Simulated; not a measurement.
Level of theory: DFT PBE, scalar-relativistic, plane waves, PAW. All cells share a 420 eV cutoff and Γ-centred k meshes spaced at most about 0.3 Å⁻¹ (about 0.25 or finer for metals, 2π included). No spin polarisation.

All energies are static (0 K, no zero-point motion).

Problem. Order these relaxed structures of ZnGe₂N₂ by energy, lowest first, with the energy over the lowest of them.
A. Space group Ibam (No. 72), orthorhombic, a = 5.695 Å, b = 8.936 Å, c = 5.539 Å. Around Zn lie 4 N at 2.07 Å; around Ge lie 2 N at 1.90–1.96 Å; N has 2 Ge at 1.90–1.96 Å and 2 Zn at 2.07 Å.
B. Space group P-3m1 (No. 164), trigonal, a = 3.037 Å, c = 9.688 Å. Zn has 6 Ge at 2.95 Å and 6 Zn at 3.04 Å; Ge has 3 N at 1.89 Å and 3 Zn at 2.95 Å; N has 3 Ge at 1.89 Å.

Solution. A (0 meV/atom), B (77 meV/atom). Both come from invented guesses. The lowest form computed isn't among them: it has space group Cmc2_1 (No. 36), 20.0 Å³/atom and lies 52 meV/atom below the best shown. Even the lowest of the cells shown lies +0.25 eV/atom against the elements.

No dispersion correction is applied, so the spacing and binding between layers, chains or molecules are poorly described (P-3m1), and this can change margins and order among such cells. Cells relaxed within their symmetry can be saddle points. Some candidate types were left out of the draw beforehand, so a known form may be missing.
